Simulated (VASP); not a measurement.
Crystal: TcO2.

```xyz
3
Lattice="0.0000 2.4507 2.4507 2.4507 0.0000 2.4507 2.4507 2.4507 0.0000" Properties=species:S:1:pos:R:3 pbc="T T T"
Tc    0.0000    0.0000    0.0000
O     1.2253    1.2253    1.2253
O     3.6760    3.6760    3.6760
```

The cell comes from a database or a generator and needn't be the stable form of this composition.

Base run:

- Program: VASP 6.6.1
- Functional: PBEsol
- Potentials or basis: VASP PAW PBE potentials, release 64 (Tc_pv, O)
- Cutoff: 520 eV
- k mesh: 7 × 7 × 7
- Occupations: gaussian, width 0.05 eV
- Spin: collinear spin, ferromagnetic start
- Starting moments: [0.5, 0.0, 0.0] μB
- Hubbard terms: Tc d U = 8 eV

Its results: pressure -6.2 GPa; site moments Tc +0.90; O +0.07 μB.

Task: The run is repeated on the same cell with these changes: further incar settings from ALGO = Normal; EDIFF = 1e-06; NBANDS = 24 to ALGO = Normal; EDIFF = 1e-06; fixed moment from none to 2 μB. What comes out?

Result: Pressure 6.5 GPa; site moments Tc +2.45; O -0.17 μB.

Caveats: the PAW data sets were made with another functional, which shifts forces and pressure a little; the moment is held away from its start (some runs); the total moment is fixed, so each spin has its own Fermi level (some runs).

Timing: of two timed runs behind this (PBEsol+U single point; inputs of 3 atoms), the shorter needed 38 s of wall time and the longer 44 s, on one MPI rank of Intel Xeon Platinum 8259CL (Skylake/Cascade Lake). Launch command: `mpirun -np 1 vasp_std > vasp.out`. The hosts were shared with other jobs, which can slow a run.
